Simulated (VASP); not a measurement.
# Pb: training a machine-learned force field on the fly

Pb, P6_3/mmc (no. 194), 24 atoms in the cell. PBE, on-the-fly training of a machine-learned force field; PAW potentials Pb (PBE set).

Ensemble: NpT.

## Input

INCAR.step1:
```
GGA = PE
PREC = Normal
ENCUT = 260
EDIFF = 1E-5
NELM = 60
ALGO = Fast
LREAL = Auto
LASPH = T
ISMEAR = -1
SIGMA = 0.05
ISYM = 0
LWAVE = F
LCHARG = F
IBRION = 0
NSW = 2500
POTIM = 4.0
TEBEG = 162
TEEND = 702
MDALGO = 3
ISIF = 3
LANGEVIN_GAMMA = 10
LANGEVIN_GAMMA_L = 10
PMASS = 100
RANDOM_SEED = 666179 0 0
ML_LMLFF = T
ML_MODE = train
KPAR = 4
NCORE = 2
```

INCAR.step2, as INCAR.step1 but for:
```
- NSW = 2500
- TEBEG = 162
- TEEND = 702
+ NSW = 1250
+ TEBEG = 1141
+ TEEND = 1141
```

INCAR.step3, as INCAR.step2 but for:
```
- NSW = 1250
- TEEND = 1141
+ NSW = 2500
+ TEEND = 570
```

INCAR.step4:
```
GGA = PE
PREC = Normal
ENCUT = 260
EDIFF = 1E-5
NELM = 60
ALGO = Fast
LREAL = Auto
LASPH = T
ISMEAR = -1
SIGMA = 0.05
ISYM = 0
LWAVE = F
LCHARG = F
ML_LMLFF = T
ML_MODE = refit
KPAR = 4
NCORE = 2
```

KPOINTS:
```
k-points
0
Monkhorst-Pack
  2 2 2
```

ICONST:
```
LA 1 2 0
LA 1 3 0
LA 2 3 0
LR 1 0
LR 2 0
LR 3 0
S 1 0 0 0 0 0 0
S 0 1 0 0 0 0 0
S 0 0 1 0 0 0 0
S 0 0 0 0.66666667 -1 0 0
S 0 0 0 1.0708812 0 -1 0
```

POSCAR.step1:
```
Pb
1.0
   10.4400000000      0.0000000000      0.0000000000
   -3.4800000000      6.0275368104      0.0000000000
    0.0000000000      0.0000000000     11.1800000000
Pb
24
Direct
    0.2222222222      0.1666666666      0.3750000000
    0.2222222222      0.1666666666      0.8750000000
    0.2222222222      0.6666666666      0.3750000000
    0.2222222222      0.6666666666      0.8750000000
    0.5555555556      0.1666666666      0.3750000000
    0.5555555556      0.1666666666      0.8750000000
    0.5555555556      0.6666666666      0.3750000000
    0.5555555556      0.6666666666      0.8750000000
    0.8888888889      0.1666666666      0.3750000000
    0.8888888889      0.1666666666      0.8750000000
    0.8888888889      0.6666666666      0.3750000000
    0.8888888889      0.6666666666      0.8750000000
    0.1111111111      0.3333333334      0.1250000000
    0.1111111111      0.3333333334      0.6250000000
    0.1111111111      0.8333333333      0.1250000000
    0.1111111111      0.8333333333      0.6250000000
    0.4444444444      0.3333333334      0.1250000000
    0.4444444444      0.3333333334      0.6250000000
    0.4444444444      0.8333333333      0.1250000000
    0.4444444444      0.8333333333      0.6250000000
    0.7777777778      0.3333333334      0.1250000000
    0.7777777778      0.3333333334      0.6250000000
    0.7777777778      0.8333333333      0.1250000000
    0.7777777778      0.8333333333      0.6250000000
```

Commands (each step's output is kept before the next begins):
```
cat potpaw_PBE.64/Pb/POTCAR > POTCAR
cp INCAR.step1 INCAR
cp POSCAR.step1 POSCAR
mpirun -np 8 vasp_std > vasp.out
cp ML_ABN ../ML_AB1
cp ML_ABN ML_AB
cp INCAR.step2 INCAR
mpirun -np 8 vasp_std > vasp.out
cp ML_ABN ../ML_AB1
cp CONTCAR POSCAR
cp ML_ABN ML_AB
cp INCAR.step3 INCAR
mpirun -np 8 vasp_std > vasp.out
cp ML_ABN ../ML_AB1
cp ML_FFN ../ML_FFB
cp ML_ABN ML_AB
cp INCAR.step4 INCAR
mpirun -np 8 vasp_std > vasp.out
cp ML_FFN ../ML_FF
```

## Result

- Force error on the training data (eV/Å): 0.0638
- Energy error on the training data (eV/atom): 0.00552
- Steps with first-principles forces: 276
- Steps in all: 6250

Stages of the training:

| From (K) | To (K) | Steps | With first-principles forces | Force error (eV/Å) |
|---|---|---|---|---|
| 162 | 702 | 2500 | 129 | 0.0538 |
| 1141 | 1141 | 1250 | 84 | 0.0606 |
| 1141 | 570 | 2500 | 63 | 0.0645 |

ICONST holds the cell's shape from the second stage on; the first runs without it.

The force field was trained in 6250 steps, 276 of them with a first-principles calculation.

VASP 6.6.1 took 6766 s on 8 cores (AMD EPYC 7571), a shared host.
